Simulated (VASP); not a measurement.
The system is RuSe2.

```
CELL_PARAMETERS angstrom
1.91005 1.10277 5.77481
-1.91005 1.10277 5.77481
0.00000 -2.20554 5.77481
ATOMIC_POSITIONS crystal
Ru 0.00000 0.00000 0.00000
Se 0.25200 0.25200 0.25200
Se 0.74800 0.74800 0.74800
```

The cell was built by a generator and needn't be a form met in nature.

Base run:

- Program: VASP 6.6.1
- Functional: LDA
- Potentials or basis: VASP PAW LDA potentials, release 64 (Ru_pv, Se)
- Cutoff: 520 eV
- k mesh: 6 × 6 × 6
- Occupations: gaussian, width 0.05 eV
- Spin: collinear spin, random start
- Starting moments: [0.15, 0.0, 0.0] μB
- Hubbard terms: Ru d U = 3 eV

Its results: band gap on the k mesh none (metal or under the smearing width); pressure -12.4 GPa; net moment 1.90 μB per cell; site moments Ru +1.61; Se +0.07 μB; largest force 0.985 eV/Å.

Problem. The run is repeated on the same cell with these changes: hubbard terms from Ru d U = 3 eV to Ru d U = 4 eV; moments at the start from [0.15, 0.0, 0.0] to [-0.72, 0.0, 0.0]. What comes out?

Solution. Band gap on the k mesh none (metal or under the smearing width); pressure -11.2 GPa; net moment -1.93 μB per cell; site moments Ru -1.76; Se -0.03 μB; largest force 0.898 eV/Å.

Not every run made on this cell is shown here.

Time and hardware: of two timed runs behind this (LDA+U single point; inputs of 3 atoms), the shorter took 5.5 min of wall time and the longer 6.4 min, on one MPI rank of Intel Xeon Platinum 8259CL (Skylake/Cascade Lake). Launch command: `mpirun -np 1 vasp_std > vasp.out`. The hosts were shared with other jobs, which can slow a run.
